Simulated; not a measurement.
## From the elastic tensor of BaMgF4 to moduli and sound speeds

All numbers below come from an electronic-structure code, DFT PBE, scalar-relativistic, plane waves, PAW. Plane waves to 420 eV; Γ-centred k mesh 4×4×4; fixed occupations. No spin polarisation.

Space group I4_1/amd (No. 141), tetragonal, a = 8.013 Å, c = 7.278 Å. Ba has 8 F at 2.66–2.76 Å and 2 Mg at 3.64 Å; Mg is surrounded by 4 F at 1.89 Å and 2 Ba at 3.64 Å; around F lie 1 Mg at 1.89 Å and 2 Ba at 2.66–2.76 Å.

The cell was found from a structure generator's guess, not taken from experiment. Spin–orbit coupling is left out, which matters for heavy elements.

Relaxed-ion constants (GPa, on the Cartesian axes of the calculation):
```
83.7 14.4 31.3  0.0  0.0  0.0
14.4 83.7 31.3  0.0  0.0  0.0
31.1 31.1 98.5  0.0  0.0  0.0
 0.0  0.0  0.0 11.5  0.0  0.0
 0.0  0.0  0.0  0.0 11.5  0.0
 0.0  0.0  0.0  0.0  0.0  2.4
```

Density 3.378 g/cm³; 12 atoms in 233.64 Å³.

```
Bulk modulus, Voigt / Reuss / Hill          : 46.6 / 45.3 / 46.0 GPa
Shear modulus, Voigt / Reuss / Hill         : 17.7 / 7.5 / 12.6 GPa
Young's modulus                             : 35 GPa
Poisson ratio                               : 0.374
Pugh ratio B/G                              : 3.65 (over 1.75, the rule of thumb for ductile)
Universal anisotropy index                  : 6.78
Longitudinal and transverse sound speeds    : 4310 and 1931 m/s
Debye temperature from the mean sound speed : 241 K
```

Time and hardware: the PBE elastic-constant run behind this (12 atoms in its input) needed 6.4 min on one thread of Intel Xeon 6975P-C (Granite Rapids), with a peak memory of 0.72 GiB. Launch command: `dft run input.yaml --threads 1 --pin off --max-ram 2560MiB --backend cpu --events-out ev --progress --plain --runs-dir out`. The host was shared with other jobs. The program was a development build.
